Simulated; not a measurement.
All numbers below come from an electronic-structure code, DFT PBE, scalar-relativistic, plane waves, PAW. Several structures of TiNiS₂ from a search were relaxed, and the powder pattern of one of them was computed from 10° to 70° in 2θ (λ = 1.5406 Å).

Cu Kα1 powder pattern (kinematic, no thermal factors).
2θ (°) (relative intensity): 17.10 (3), 23.76 (1), 29.42 (100), 33.85 (4), 34.59 (2), 42.40 (1), 48.62 (21), 49.18 (40), 57.85 (25), 58.84 (12), 61.04 (2)

Question: Which structure gives it?
A. Space group P-4m2 (No. 115), tetragonal, a = 3.742 Å, c = 5.181 Å. Ti has 4 S at 2.33 Å; around Ni lie 4 S at 2.22 Å; around S lie 2 Ni at 2.22 Å and 2 Ti at 2.33 Å.
B. Space group R3m (No. 160), trigonal, a = 3.734 Å, c = 20.662 Å. Ti is surrounded by 3 Ni at 2.42 Å, 3 S at 2.46 Å and 3 S at 2.81 Å; around Ni lie 4 S at 2.27–2.28 Å and 3 Ti at 2.42 Å; around S on its first site lie 3 Ni at 2.27 Å and 3 Ti at 2.81 Å; 1 more site not described.
C. Space group P-3m1 (No. 164), trigonal, a = 3.390 Å, c = 5.696 Å. Around Ti lie 6 S at 2.46 Å and 2 Ni at 2.85 Å; Ni is surrounded by 6 S at 2.38 Å and 2 Ti at 2.85 Å; S has 3 Ni at 2.38 Å and 3 Ti at 2.46 Å.
D. Space group P4mm (No. 99), tetragonal, a = 3.309 Å, c = 6.160 Å. Ti is surrounded by 1 S at 2.26 Å, 4 S at 2.44 Å and 4 Ni at 2.82 Å; Ni has 1 S at 2.27 Å, 4 S at 2.44 Å and 4 Ti at 2.82 Å; S on its first site is surrounded by 1 Ni at 2.27 Å and 4 Ti at 2.44 Å; 1 more site not described.

Answer: A. Its strongest line, at 2θ = 29.42°, has d = λ/(2 sin θ) = 3.034 Å and is the (1 0 1) reflection of the conventional P-4m2 cell with a = 3.742 Å, c = 5.181 Å. The others have their strongest lines at 12.8° (R3m); 14.4° (P4mm); 44.3° (P-3m1). In energy it lies 130 meV/atom above the lowest of those shown.

These are computed cells and needn't be stable.

Cost: 4 of the runs behind this (PBE cell relaxation; inputs of 4 atoms) took 42 s to 7.1 min of wall time each, on one thread of AMD EPYC 7R43 (Zen 3). Launch command: `dft run input.yaml --threads 1 --pin off --max-ram 2560MiB --backend cpu --events-out ev --progress --plain --runs-dir out`. The hosts were shared, and the program was a development build.
